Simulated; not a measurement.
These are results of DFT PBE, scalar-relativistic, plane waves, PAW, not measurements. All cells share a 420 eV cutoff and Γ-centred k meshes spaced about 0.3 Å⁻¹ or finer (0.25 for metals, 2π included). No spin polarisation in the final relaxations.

Temperature and zero-point effects are left out. All come from trial cells, and lower structures may exist.

Question: These unrelaxed guesses for AlIn3N2 are each relaxed within their symmetry. Order them by the energy at which they end, lowest first.
A.

```
Al In N
1.0
     3.20000    0.00000    0.00000
    -1.60000    2.77128    0.00000
     0.00000    0.00000   12.10000
Al In N
1 3 2
Direct
  0.00000 0.00000 0.00000
  0.33333 0.66667 0.27000
  0.66667 0.33333 0.73000
  0.00000 0.00000 0.50000
  0.66667 0.33333 0.91500
  0.33333 0.66667 0.08500
```

B.

```
Al In N
1.0
     3.30000    0.00000    0.00000
    -1.65000    2.85788    0.00000
     0.00000    0.00000   11.40000
Al In N
1 3 2
Cartesian
  0.0000 0.0000 0.0000
  0.0000 1.9053 2.6790
  1.6500 0.9526 6.0990
  0.0000 1.9053 8.7210
  0.0000 0.0000 1.9038
  0.0000 1.9053 4.7880
```

Answer: A (ends in P-3m1, 0 meV/atom), B (ends in P3m1, 57 meV/atom). Even the lowest end lies +0.08 eV/atom against the elements.

The P-3m1 cell has imaginary phonons, to 36i cm⁻¹ on its k mesh, which in a cell without a gap can be an artefact. Without a clear test, and held by symmetry: P3m1.

Some structure types and database cells were kept out of the candidates from the start, so a known form may be missing.

Run times: 4 of the runs behind this (PBE cell relaxation; inputs of 6 atoms) took 14 s to 3.4 min of wall time each, on one thread of Arm Neoverse V1. Launch command: `dft run input.yaml --threads 1 --pin off --max-ram 2560MiB --backend cpu --events-out ev --progress --plain --runs-dir out`. The hosts were shared, and the program was a development build.
